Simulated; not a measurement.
BaTe (honeycomb monolayer) was relaxed with 5 functionals in a plane-wave code, cell and atoms free, the symmetry of the start kept (meshes: PBE 6×6×1, r2SCAN 6×6×1, PBEsol 6×6×1, LDA 6×6×1, HSE06 6×6×1). Values at 0 K without nuclear motion; spin polarisation is off, and the phase may be a hypothetical one.

The r2SCAN result:
```yaml
crystal:
  lattice:
    - [5.70285, 0.00000, 0.00000]
    - [-2.85142, 4.93881, 0.00000]
    - [0.00000, 0.00000, 24.60000]
  atoms:
    - { symbol: Ba, position: [0.33333, 0.66667, 0.33329] }
    - { symbol: Te, position: [0.66667, 0.33333, 0.33337] }
```
The sheet repeats along a and b alone.

In-plane lattice: a = 5.703 Å, b = 5.703 Å, γ = 120.0°; thickness between the outer nuclei 0.00 Å. Around Ba lie 3 Te at 3.29 Å; around Te lie 3 Ba at 3.29 Å.

(1) How does the cell change with PBE?

(2) What lattice does LDA give?

(3) Held at the r2SCAN cell, what mean stress do LDA and PBE find, and does its sign point to their own minimum?

Results:

(1) a = 5.703 Å; the area differs by 0.0 % from r2SCAN's. Ba has 3 Te at 3.29 Å; Te has 3 Ba at 3.29 Å.

(2) a = 5.578 Å; the area differs by -4.3 % from r2SCAN's. Around Ba lie 3 Te at 3.22 Å; around Te lie 3 Ba at 3.22 Å.

(3) Yes. LDA -0.75 N/m, and its relaxed area is -4.3 % from r2SCAN's; PBE 0.00 N/m, and its relaxed area is 0.0 % from r2SCAN's. Compression counts positive, so a positive stress asks for a larger cell.

Run times: 7 timed runs behind this (inputs of 2 atoms) needed 6.4 s to 3 min of wall time each (median 19 s), on 2 threads of AMD EPYC 7R13 (Zen 3), plus one NVIDIA H100 GPU for 5 of the runs. Of these: LDA single point, 6.4 s on 2 threads; HSE06 relaxation, 3 min on one NVIDIA H100 GPU, with 2 threads. Each time covers all that its run computed. The hosts were shared, so the times are rough. The program was a development build.
